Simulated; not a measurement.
# Structure search for GeS (sheets)

Computed with DFT PBE+D3(BJ), scalar-relativistic, plane waves, PAW. Settings: cutoff 420 eV, Γ-centred meshes spaced at most about 0.3 Å⁻¹ (2π included), Gaussian smearing. No spin polarisation.

Energies over the elements count from the elements' standard structures at the same level, with no fitted energy shifts.

These are static total energies at zero pressure. Only the structures computed here compete, so a lower one can exist. Kohn–Sham gaps at this level usually fall short of measured ones.

Invented guesses were relaxed alike, and ends that match in structure were merged. ΔE counts from the first row. Coordination counts S atoms around Ge (those within 1.25 times the shortest such distance or 1.15 times the sum of covalent radii). All are two-dimensional sheets, periodic along a and b, with vacuum along c.

| # | reached from | layer group | atoms | Å²/atom | coordination | ΔE (meV/atom) | gap on mesh (eV) | checks |
| --- | --- | --- | --- | --- | --- | --- | --- | --- |
| 1 | sheets of the GeAs type as a bilayer | p3m1 (No. 69) | 4 | 2.6 | Ge 3 | 0 | 1.25 | no imaginary mode at Γ (other wave vectors untested) |
| 2 | sheets of the GeAs type as a bilayer | p-3m1 (No. 72) | 4 | 2.6 | Ge 3 | 2 | 1.92 | - |
| 3 | sheets of the GeAs type as a bilayer | p-3m1 (No. 72) | 4 | 2.6 | Ge 3 | 13 | 2.09 | - |

The first two are tied within the noise. The first: Layer group p3m1 (No. 69), a = 3.489 Å, b = 3.489 Å, γ = 120.0°, thickness 5.87 Å between the outermost nuclei. Ge at height 0.00 Å has 3 S at 2.43 Å; Ge at height 4.51 Å has 3 S at 2.43 Å; S at height 1.36 Å has 3 Ge at 2.43 Å; S at height 5.87 Å has 3 Ge at 2.43 Å. Its energy over the elements is −0.195 eV/atom. Whether it is stable depends on the other phases of the system, which aren't compared here.

```cif
data_structure
_symmetry_space_group_name_H-M 'P 1'
_symmetry_Int_Tables_number 1
_cell_length_a 3.4894
_cell_length_b 3.4894
_cell_length_c 34.5044
_cell_angle_alpha 90.000
_cell_angle_beta 90.000
_cell_angle_gamma 120.000
_cell_volume 363.83
loop_
_atom_site_label
_atom_site_type_symbol
_atom_site_fract_x
_atom_site_fract_y
_atom_site_fract_z
_atom_site_occupancy
Ge1 Ge 0.00000 0.00000 0.20482 1
Ge2 Ge 0.66667 0.33333 0.33555 1
S1 S 0.33333 0.66667 0.24410 1
S2 S 0.00000 0.00000 0.37480 1
```

The second: Layer group p-3m1 (No. 72), a = 3.474 Å, b = 3.474 Å, γ = 120.0°, thickness 5.82 Å between the outermost nuclei. Ge at height 0.00 Å has 3 S at 2.42 Å; S at height 1.36 Å has 3 Ge at 2.42 Å. Counting S atoms around Ge, the first and the second both have Ge 3. Cells relaxed within their symmetry can be saddle points.
